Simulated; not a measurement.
## Structure search for ScSb2N3

All numbers below come from DFT PBE, scalar-relativistic, plane waves, PAW. Settings: cutoff 420 eV, Γ-centred meshes spaced at most about 0.3 Å⁻¹, and about 0.25 Å⁻¹ or finer for metals (2π included), Gaussian smearing. No spin polarisation.

Formation energies are uncorrected and refer to the elements' standard structures at the same level (N₂ as a molecule).

Temperature and zero-point effects are left out. The comparison covers the computed candidates alone. These runs have no spin–orbit coupling, which can matter for Sb.

Invented guesses were relaxed alike, and ends that match in structure were merged. ΔE counts from the first row. Coordination counts N atoms around Sb and Sc (those within 1.25 times the shortest such distance or 1.15 times the sum of covalent radii, 1.27 where that leaves under three; a plus sign parts nearer from farther groups; the shortest distance is added where it exceeds 1.18 times the sum of covalent radii; a slash parts the counts of unlike sites). The ends were matched against large subsets of the Crystallography Open Database and the Materials Project, so a missing match doesn't prove that a structure is unreported.

```csv
#,reached from,type and space group,atoms,Å³/atom,coordination,ΔE (meV/atom),gap on mesh (eV),in databases
1,Pr2SiRh3 type (R-3m),R-3m (No. 166),6,15.6,"Sc 6, Sb 3",0,0.00,no match
2,random cell,P4/mmm (No. 123),6,16.6,"Sc 2+4, Sb 2+2",187,0.00,no match
3,Eu2In3Ni type (Pmm2),Pmm2 (No. 25),6,15.5,"Sc 3, Sb 6/4+4 from 2.5 Å",543,0.00,no match
4,random cell,P6/mmm (No. 191),6,15.2,"Sc 2+6, Sb 2",581,0.00,no match
5,random cell,P6/mmm (No. 191),6,22.3,"Sc 6, Sb 1",843,0.00,no match
6,CeSi2Ru3 type (P6/mmm),P6/mmm (No. 191),6,15.4,"Sc 12 from 3.3 Å, Sb 6",983,0.00,no match
7,random cell,P4/mmm (No. 123),6,19.5,"Sc 8+2 from 3.4 Å, Sb 2",1479,0.00,no match
```

The lowest: Space group R-3m (No. 166), trigonal, a = 5.926 Å, c = 9.210 Å. Around Sc lie 6 N at 2.30 Å and 2 Sb at 2.80 Å; Sb has 3 N at 2.13 Å and 1 Sc at 2.80 Å; around N lie 2 Sb at 2.13 Å and 2 Sc at 2.30 Å. Its energy over the elements is +0.03 eV/atom. The formation energy is too near zero to say whether this cell lies below the elements. An observed structure of this formula, if there is one, may be missing.

Space group R-3m:H (No. 166). a = 5.926 Å, b = 5.926 Å, c = 9.210 Å, α = 90.00°, β = 90.00°, γ = 120.00°
| atom | site | symmetry | x | y | z |
| --- | --- | --- | --- | --- | --- |
| Sc | 3a | -3m | 0.0000 | 0.0000 | 0.0000 |
| Sb | 6c | 3m | 0.3333 | 0.6667 | 0.3629 |
| N | 9d | .2/m | 0.1667 | 0.3333 | 0.8333 |

The second: Space group P4/mmm (No. 123), tetragonal, a = 4.782 Å, c = 4.343 Å. Sc is surrounded by 2 N at 2.17 Å, 4 N at 2.39 Å and 8 Sb at 3.23 Å; around Sb lie 2 N at 2.17 Å, 2 N at 2.39 Å and 4 Sc at 3.23 Å; around N on a site of symmetry mmm lie 2 Sb at 2.17 Å and 2 Sc at 2.39 Å; N on a site of symmetry 4/mmm has 2 Sc at 2.17 Å and 4 Sb at 2.39 Å. Counting N atoms around Sb and Sc, the first has Sc 6, Sb 3 and the second has Sc 2+4, Sb 2+2. Cells relaxed within their symmetry can be saddle points. Some structure types and database cells were kept out of the candidates from the start, so a known form may be missing.
